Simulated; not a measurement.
## LaBr₃ in the BiF3-type structure

Level of theory: DFT, PBE, scalar-relativistic, no spin polarisation; plane waves to 420 eV with PAW datasets, 8×8×8 k-mesh, Gaussian smearing of 0.05 eV. The datasets are the program's generated set soft_2.

```
CELL_PARAMETERS angstrom
0.00000 3.79147 3.79147
3.79147 0.00000 3.79147
3.79147 3.79147 0.00000
ATOMIC_POSITIONS crystal
La 0.00000 0.00000 0.00000
Br 0.50000 0.50000 0.50000
Br 0.25000 0.25000 0.25000
Br 0.75000 0.75000 0.75000
```

The start was a prototype's sites filled with these elements. The Crystallography Open Database lists the compound in space group P63/m, so this is a trial structure.

| Property | Result |
| --- | --- |
| Space group | Fm-3m (No. 225) |
| Volume | 27.25 Å³/atom |
| Band gap | 1.79 eV |
| Smallest direct gap | 1.79 eV |
| Bader charges | La 1.99; Br -0.64, -0.68 e |
| f electrons (orthogonalised atomic orbitals) | La 0.25 |
| Formation energy from the elements (0 K, uncorrected) | -1.61 eV/atom |
| Bulk modulus (Birch–Murnaghan) | 48 GPa |
| Pressure derivative B0′ | 4.6 |
| Elastically stable | no (eigenvalue of -7.5 GPa) |

Formal charges La³⁺, Br⁻ balance and leave closed shells on every ion, so a band insulator is expected, and the gap is 1.79 eV.

Bader charges against formal ones: La +1.99 (+3), Br −0.66 (−1). The cations give up 66 % of the formal charge; Bader charges stay under formal ones because the anions' density reaches into the cations' basins.

Semilocal functionals underestimate band gaps, commonly by a third or more. These numbers lack spin–orbit coupling. A displaced or strained copy of the relaxed cell lay 0.6 meV/atom lower, so the structure isn't a true minimum at this level.

Wall times with 4 atoms in the input, where recorded: PBE single point (9 runs), 1.6 to 15 s each; PBE elastic-constant run, 47 s. They ran on 2 threads of Arm Neoverse V2. Launch command: `dft run input.yaml --threads 2 --pin off --max-ram 2662MiB --backend cpu --events-out ev --progress --plain --runs-dir out`. Each time covers all that its run computed. The hosts were shared, so the times are rough. The program was a development build.
